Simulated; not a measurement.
CsCl, CsCl type, relaxed with r2SCAN, was run in a plane-wave code under altered settings. All numbers are computed, without spin polarisation but where a row says otherwise.

```xyz
2
Lattice="4.1407 0.0000 0.0000 0.0000 4.1407 0.0000 0.0000 0.0000 4.1407" Properties=species:S:1:pos:R:3 pbc="T T T"
Cs    0.0000    0.0000    0.0000
Cl    2.0703    2.0703    2.0703
```

The base run's other keys:
```yaml
kpoints:
  mp_grid: { grid: [4, 4, 4] }
hamiltonian:
  xc: pbe
scf:
  occupations: { method: fixed }
  n_extra_bands: 4
```

It takes 6 iterations with 1357 plane waves at 420 eV and 10 k points, and leaves a mean stress of +0.77 GPa. The gap over this mesh is 5.213 eV.

Outcomes, with energy and stress as changes against the base:
```csv
setting,outcome,ΔF (meV/atom),Δ mean stress (GPa),gap on the mesh (eV),iterations
scf.occupations: methfessel_paxton 1.5,"converged, warned",+5.5,-0.06,5.193,5
basis.ecutwfc: 300,"converged, warned",+8.0,+0.01,5.212,6
scf.mixing.preconditioner: kerker,converged,0.0,0.00,5.213,6
scf.occupations: methfessel_paxton 0.05,converged,0.0,0.00,5.213,6
"kpoints.mp_grid.grid: [2, 2, 2]",converged,+60,+0.83,5.179,6
hamiltonian.dispersion: d3bj,converged,-205,-0.87,5.213,6
scf.mixing.beta: 1.0,converged,0.0,0.00,5.213,6
basis.ecutwfc: 40,"converged, warned",+41592,-1.32,3.702,8
hamiltonian.xc: pw91,refused,–,–,–,–
hamiltonian.xc: r2scan (cutoff then 500 eV),converged,–,-0.77,5.913,6
```
A dash marks a value that wasn't obtained or can't be compared. Stress is positive in compression.

- scf.occupations: methfessel_paxton 1.5. The free energy moves by +5.5 meV an atom, the mean stress by -0.06 GPa and the gap on the mesh by -0.021 eV (to 5.193). The term −TS is +52 meV an atom, of a sign that arises since this scheme's broadening is partly negative. Warned: smearing energy in gap.
- basis.ecutwfc: 300. 847 plane waves in place of 1357. The free energy moves by +8.0 meV an atom, the mean stress by +0.01 GPa and the gap on the mesh by -0.001 eV (to 5.212). The basis is too small: these are errors of the cutoff. Warned: cutoff below recommended.
- kpoints.mp_grid.grid: [2, 2, 2]. The free energy moves by +60 meV an atom, the mean stress by +0.83 GPa and the gap on the mesh by -0.034 eV (to 5.179). The mesh is too coarse.
- hamiltonian.dispersion: d3bj. The free energy moves by -205 meV an atom, the mean stress by -0.87 GPa and the gap on the mesh by 0.000 eV (to 5.213). A pairwise correction adds to energy, forces and stress and leaves the bands alone.
- basis.ecutwfc: 40. 33 plane waves in place of 1357. The free energy moves by +41592 meV an atom, the mean stress by -1.32 GPa and the gap on the mesh by -1.511 eV (to 3.702). The basis is too small: these are errors of the cutoff. Warned: cutoff below recommended.
- hamiltonian.xc: pw91. The program doesn't start. Error: YAML parse error: line 12 column 7: hamiltonian.xc: unknown variant `pw91`, expected one of […]
- hamiltonian.xc: r2scan. The cutoff follows the functional, from 420 to 500 eV. The mean stress moves by -0.77 GPa and the gap on the mesh by +0.699 eV (to 5.913). It's another functional on the same cell, so totals aren't comparable.

Within 1 meV an atom, 0.1 GPa and 0.005 eV of the base stay: scf.mixing.preconditioner: kerker; scf.occupations: methfessel_paxton 0.05; scf.mixing.beta: 1.0.

Spin-orbit coupling is left out.

Time and hardware: 10 of the runs behind this (inputs of 2 atoms) needed 1.9 to 5.7 s of wall time each (median 3 s), on 4 threads (processor not recorded). Of these: PBE single point, 3 s. Launch command: `dft run input.yaml --threads 4 --pin off --max-ram 3686MiB --backend cpu --events-out ev --progress --plain --runs-dir out`. The program was a development build.
